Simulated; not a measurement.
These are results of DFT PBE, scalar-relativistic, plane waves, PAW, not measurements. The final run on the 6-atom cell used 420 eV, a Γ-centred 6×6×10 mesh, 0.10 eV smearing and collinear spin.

Energies over the elements count from the elements' standard structures at the same level (O₂ as a molecule), with no fitted energy shifts.

**Question.** Find a candidate orthorhombic metal made of Hf, Mo and O, with a formation energy near −2.53 eV/atom, about 12 Å³ per atom and a net moment near 0.3 μB per atom, in a cell of 6 atoms. Its symmetry should be Cmmm (No. 65).

**Answer.** HfMoO4, space group Cmmm (No. 65). Around Hf lie 6 O at 2.10–2.12 Å; Mo is surrounded by 6 O at 2.04–2.05 Å; O on a site of symmetry m2m is surrounded by 2 Mo at 2.05 Å and 1 Hf at 2.12 Å; O on a site of symmetry 2mm is surrounded by 1 Mo at 2.04 Å and 2 Hf at 2.10 Å.

```cif
data_structure
_symmetry_space_group_name_H-M 'Cmmm'
_symmetry_Int_Tables_number 65
_cell_length_a 6.7524
_cell_length_b 6.7674
_cell_length_c 3.2234
_cell_angle_alpha 90.000
_cell_angle_beta 90.000
_cell_angle_gamma 90.000
_cell_volume 147.30
loop_
_atom_site_label
_atom_site_type_symbol
_atom_site_symmetry_multiplicity
_atom_site_Wyckoff_symbol
_atom_site_fract_x
_atom_site_fract_y
_atom_site_fract_z
_atom_site_occupancy
Hf1 Hf 2 c 0.50000 0.00000 0.50000 1
Mo1 Mo 2 a 0.00000 0.00000 0.00000 1
O1 O 4 j 0.50000 0.68738 0.50000 1
O2 O 4 g 0.30155 0.00000 0.00000 1
```

The volume per atom is 12.28 Å³, the density is 7.63 g/cm³ and the formation energy is −2.53 eV/atom. The gap on the 6×6×10 mesh of the 6-atom cell is 0 eV (a metal). The net moment per atom is 0.33 μB and the moment by site is Mo 1.1 μB.

It was reached by relaxing an invented guess, and it needn't be the stable form of this composition. The answer needn't be unique; the calculation gave this one.

Spin–orbit coupling, which can matter for Hf, is left out. The magnetic state reached may not be the lowest. Symmetry constrained the relaxation, so the result can be a saddle point. Site moments count only spheres around the atoms; the net moment includes the space between them.

Timing: of two of the runs behind this (PBE cell relaxation; inputs of 6 atoms), the shorter took 78 s of wall time and the longer 3.8 min, on one thread of Intel Xeon at 2.5 GHz (Skylake/Cascade Lake). Launch command: `dft run input.yaml --threads 1 --pin off --max-ram 2560MiB --backend cpu --events-out ev --progress --plain --runs-dir out`. The hosts were shared, so the times are rough. The program was a development build.
